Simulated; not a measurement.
# O started on a Si site in 4H-SiC, 96 atoms, charge −1

The calculation used an electronic-structure code, DFT, PBEsol, PAW, plane waves.

Command:

```sh
dft run in.yaml --threads 8 --pin off --max-ram 118750MiB --runs-dir r --events-out ev --progress --plain --backend cuda --devices 0, --max-vram 170GiB
```

The input less its lattice and atoms (starting moments on atoms near the defect: 1 μB in all):

```yaml
crystal:
  symmetry: { detect: false }
kpoints:
  mp_grid: { grid: [1, 1, 1], shift: [0.25, 0.25, 0.25] }
hamiltonian:
  xc: pbesol
total_charge: -1
magnetization:
  spin_polarized: true
scf:
  occupations: { method: fermi_dirac, width: 0.01 }
relax:
  f_tol: 0.03
  max_steps: 80
  escape_saddle: false
  adjacent_minimum: "off"
output:
  forces: true
  eigenvalues: true
  populations: true
  charged_corrections: { epsilon: 9.7 }
```

Start:

```xyz
96
Lattice="9.2342 0.0000 0.0000 0.0000 10.6627 0.0000 0.0000 0.0000 10.0759" Properties=species:S:1:pos:R:3 pbc="T T T"
Si    0.0203   10.6248    5.0305
Si    3.0636   10.6424    5.0138
Si    1.5546    2.6909    5.0692
Si    0.0004    5.3563    5.0032
Si    6.1550    0.0007    5.0056
Si    4.6029    2.6607    5.0358
Si    1.5263    8.0004    5.0364
Si    7.7021    2.6836    5.0661
Si    6.1642    5.3259    5.0423
Si    4.6186    7.9731    5.0333
Si    7.6885    8.0145    5.0620
Si    0.0289    1.7836    2.5029
Si    3.1056    1.7632    2.5366
Si    1.5166    4.4065    2.5119
Si    9.2200    7.1143    2.5260
Si    6.1936    1.7838    2.5382
Si    4.5789    4.4570    2.5191
Si    3.0816    7.1174    2.5255
Si    1.5615    9.7579    2.5238
Si    7.7319    4.4618    2.5217
Si    6.1967    7.1033    2.5075
Si    4.6053    9.7426    2.5139
Si    7.7047    9.7533    2.5139
Si    1.5539    0.8986    7.5715
Si    9.2099    3.5316    7.5458
Si    4.6144    0.9212    7.5508
Si    3.1108    3.5464    7.5616
Si    1.5133    6.1909    7.5771
Si    0.0117    8.8830    7.5529
Si    7.6939    0.8673    7.5513
Si    6.1691    3.5411    7.5531
Si    4.5936    6.2079    7.5647
Si    3.0549    8.9112    7.5747
Si    7.6650    6.2714    7.5779
Si    6.1689    8.8923    7.5581
Si    0.0156    0.0243    0.0100
Si    3.0688   10.6529   10.0657
Si    1.5530    2.6240    0.0109
Si    9.1989    5.3512   10.0540
Si    6.1487    0.0218    0.0083
Si    4.6035    2.6615   10.0657
Si    3.0823    5.3337   10.0650
Si    1.5169    7.9924    0.0179
Si    7.7115    2.6535    0.0086
Si    6.1776    5.3327    0.0168
Si    4.6433    7.9778   10.0538
Si    7.7186    8.0078   10.0668
O     3.0563    5.3334    5.0379
C     0.0165   10.6544    1.8579
C     3.0927   10.6499    1.9027
C     1.5372    2.6725    1.8940
C     9.2145    5.3260    1.9353
C     6.1850   10.6444    1.8901
C     4.6525    2.6788    1.8813
C     3.0550    5.3182    1.8862
C     1.5267    8.0797    1.8682
C     7.6621    2.6709    1.8724
C     6.1878    5.3342    1.8918
C     4.6083    7.9502    1.8861
C     7.6712    7.9654    1.9106
C     9.2193   10.6355    6.9377
C     3.1039    0.0045    6.8713
C     1.5379    2.6792    6.9334
C     9.2299    5.3528    6.9549
C     6.1673    0.0010    6.9326
C     4.6214    2.6469    6.9174
C     3.0786    5.3286    6.9230
C     1.5427    8.0007    6.9257
C     7.6986    2.6388    6.9498
C     6.1440    5.3214    6.9326
C     4.6105    7.9748    6.9163
C     7.6837    8.0002    6.9323
C     9.2221    1.7585    4.4105
C     3.0757    1.7581    4.4153
C     1.5219    4.4217    4.3923
C     0.0506    7.0995    4.3822
C     6.1781    1.7683    4.4035
C     4.6095    4.4248    4.3916
C     3.1019    7.0917    4.4194
C     1.5708    9.8228    4.4224
C     7.6793    4.4896    4.3776
C     6.1513    7.0741    4.4224
C     4.6279    9.7604    4.4037
C     7.7006    9.8226    4.4330
C     1.5360    0.8975    9.4635
C     0.0187    3.5351    9.4525
C     4.6329    0.8952    9.4230
C     3.0768    3.5825    9.4754
C     1.5164    6.2032    9.4272
C     9.1962    8.8529    9.4418
C     7.7283    0.9017    9.4398
C     6.1363    3.5627    9.4564
C     4.6403    6.2473    9.4368
C     3.0575    8.8864    9.4503
C     7.6907    6.2392    9.4539
C     6.1278    8.8958    9.4293
```

Steps:

| step | energy less the first (eV) | largest force component (eV/Å) |
| --- | --- | --- |
| start | 0.000 | 2.276 |
| 1 | -1.363 | 1.806 |
| 2 | -2.286 | 1.215 |
| 3 | -2.605 | 0.675 |
| 4 | -2.777 | 0.749 |
| 5 | -2.883 | 0.177 |
| 6 | -2.886 | 0.054 |
| 7 | -2.887 | 0.013 |

End:

```xyz
96
Lattice="9.2342 0.0000 0.0000 0.0000 10.6627 0.0000 0.0000 0.0000 10.0759" Properties=species:S:1:pos:R:3 pbc="T T T"
Si    0.0164    0.0277    5.0356
Si    3.0780   10.6571    5.0386
Si    1.6246    2.7625    5.0393
Si    0.0056    5.3615    5.0446
Si    6.1499   10.6212    5.0391
Si    4.6502    2.6707    5.0362
Si    1.4952    7.9956    5.0404
Si    7.7104    2.6644    5.0376
Si    6.1595    5.3060    5.0349
Si    4.5606    7.8844    5.0395
Si    7.6730    8.0024    5.0374
Si    0.0095    1.7934    2.5266
Si    3.0898    1.7838    2.5217
Si    1.5575    4.4732    2.4870
Si    9.2219    7.1104    2.5146
Si    6.1561    1.7739    2.5333
Si    4.6413    4.4299    2.5371
Si    3.0577    7.0832    2.4836
Si    1.5372    9.7744    2.5181
Si    7.6962    4.4445    2.5306
Si    6.1469    7.0986    2.5198
Si    4.6074    9.7617    2.5245
Si    7.6931    9.7756    2.5207
Si    1.5452    0.8979    7.5497
Si    0.0138    3.5590    7.5536
Si    4.6226    0.8837    7.5552
Si    3.1026    3.5562    7.5663
Si    1.5574    6.2107    7.5682
Si    9.2300    8.8864    7.5535
Si    7.6950    0.8868    7.5550
Si    6.1632    3.5527    7.5572
Si    4.6265    6.1998    7.5662
Si    3.0735    8.8744    7.5538
Si    7.7020    6.2155    7.5541
Si    6.1450    8.8725    7.5534
Si    9.2328    0.0034    0.0001
Si    3.0784   10.6585   10.0739
Si    1.5484    2.6647    0.0067
Si    0.0001    5.3382   10.0757
Si    6.1540   10.6564    0.0022
Si    4.6231    2.6525    0.0047
Si    3.0915    5.3250   10.0352
Si    1.5274    7.9964   10.0743
Si    7.6980    2.6685    0.0033
Si    6.1687    5.3352    0.0041
Si    4.6176    7.9903    0.0055
Si    7.6906    7.9944   10.0730
O     2.7434    5.5409    4.8289
C     9.2336    0.0086    1.8930
C     3.0756    0.0005    1.8887
C     1.5445    2.6753    1.8973
C     9.2298    5.3348    1.8810
C     6.1513   10.6561    1.8930
C     4.6258    2.6512    1.8785
C     3.1003    5.3215    1.8564
C     1.5258    8.0033    1.8804
C     7.6974    2.6652    1.8938
C     6.1706    5.3347    1.8781
C     4.6052    7.9933    1.8946
C     7.6856    8.0007    1.8865
C     0.0036    0.0046    6.9243
C     3.0789   10.6563    6.9271
C     1.5585    2.6789    6.9244
C     0.0121    5.3370    6.9282
C     6.1566   10.6471    6.9275
C     4.6332    2.6519    6.9315
C     3.0939    5.3228    7.1706
C     1.5301    7.9921    6.9255
C     7.7062    2.6628    6.9286
C     6.1731    5.3259    6.9298
C     4.6060    7.9760    6.9249
C     7.6891    7.9964    6.9255
C     0.0550    1.8324    4.4197
C     3.1036    1.7757    4.4155
C     1.6101    4.6297    4.3818
C     9.1965    7.1240    4.4098
C     6.1795    1.7240    4.4260
C     4.8206    4.3248    4.3375
C     2.9418    6.9756    4.3784
C     1.5389    9.7721    4.4122
C     7.7387    4.4414    4.4217
C     6.1452    7.0951    4.4130
C     4.5859    9.7057    4.4197
C     7.7069    9.7790    4.4145
C     1.5387    0.8877    9.4495
C     0.0074    3.5546    9.4530
C     4.6201    0.8760    9.4478
C     3.0882    3.5232    9.4692
C     1.5269    6.2292    9.4694
C     9.2264    8.8916    9.4480
C     7.6930    0.8884    9.4530
C     6.1611    3.5528    9.4540
C     4.6476    6.2281    9.4686
C     3.0742    8.8793    9.4513
C     7.7027    6.2226    9.4440
C     6.1520    8.8826    9.4501
```

The calculation finished and met its thresholds.

Time: 7.7 s of wall time on one NVIDIA GB200 with 8 processor threads, on a host shared with other runs; peak host memory 2 GiB.

How much energy did the relaxation gain, and which atom moved most?

2.89 eV in 7 steps, from a start with small random displacements; atom 48 (O) moved 0.43 Å, the median atom 0.04 Å (drift of the whole cell removed).

The moment started at 1 μB and ended at 1.0 μB; no other spin state is shown. The one k point has no symmetry partners, which can distort the end along one axis.
